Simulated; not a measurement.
# RuF3: the cost of one run

Method: DFT PBE, scalar-relativistic, plane waves, PAW.

1 further run of the same task is left out (set aside as unsound or not needed).

### Step 1. The structure to begin with

Symmetry: Im-3m, No. 229, cubic system. The conventional cell has a = 4.464 Å, b = 4.464 Å, c = 4.464 Å, α = 90.00°, β = 90.00°, γ = 90.00°. Ru (site symmetry m-3m) is surrounded by 6 F at 2.23 Å. F (site symmetry 4/mmm) is surrounded by 2 Ru at 2.23 Å and 4 F at 2.23 Å.

As a file:

```
Ru F
1.0
    -2.23219    2.23219    2.23219
     2.23219   -2.23219    2.23219
     2.23219    2.23219   -2.23219
Ru F
1 3
Direct
  0.00000 0.00000 0.00000
  0.00000 0.50000 0.50000
  0.50000 0.00000 0.50000
  0.50000 0.50000 0.00000
```

It is the end of an earlier relaxation with the same method, from a generated guess; it needn't be the stable form of this composition. At a tolerance of 0.05 Å it has space group Im-3m (No. 229); it has 11.12 Å³/atom, an uncorrected energy of -0.58 eV/atom over the elements.

### Step 2. Static run: bands, density of states and charges

Contents of input.yaml:

```yaml
crystal:
  lattice:
    - [-2.2321866336, 2.2321866336, 2.2321866336]
    - [2.2321866336, -2.2321866336, 2.2321866336]
    - [2.2321866336, 2.2321866336, -2.2321866336]
  atoms:
    - { symbol: Ru, position: [0.0, 0.0, 0.0], spin: 2.64 }
    - { symbol: F, position: [0.0, 0.5, 0.5], spin: 0.18 }
    - { symbol: F, position: [0.5, 0.0, 0.5], spin: 0.18 }
    - { symbol: F, position: [0.5, 0.5, 0.0], spin: 0.18 }
basis:
  ecutwfc: 420
kpoints:
  mp_grid: { grid: [14, 14, 14] }
  band_path:
    path:
      - [[0.0, 0.0, 0.0], [0.5, -0.5, 0.5], [0.0, 0.0, 0.5], [0.0, 0.0, 0.0], [0.25, 0.25, 0.25], [0.5, -0.5, 0.5]]
      - [[0.25, 0.25, 0.25], [0.0, 0.0, 0.5]]
    npoints: 14
hamiltonian:
  xc: pbe
scf:
  occupations: { method: gaussian, width: 0.1 }
  n_extra_bands: 10
output:
  forces: true
  stress: true
  eigenvalues: true
  populations: true
  dos: { projected: true, de: 0.02, nscf_kmesh: { grid: [17, 17, 17] } }
  bader: true
  write_density: true
  write_potential: true
  elf: true
  volumetric_format: npy
magnetization:
  spin_polarized: true
checkpoint:
  read: start.run
  write: ck
  compress: false
  write_wavefunctions: false
  write_every: 100000
```

On the command line:

```
$ dft run input.yaml --threads 1 --pin off --max-ram 2560MiB --backend cpu --events-out ev --progress --plain --runs-dir out
```

Q: Estimate wall time and peak memory on 1 thread of Intel Xeon 6975P-C (Granite Rapids), shared host.

About 27 s, with a peak of 0.51 GiB.
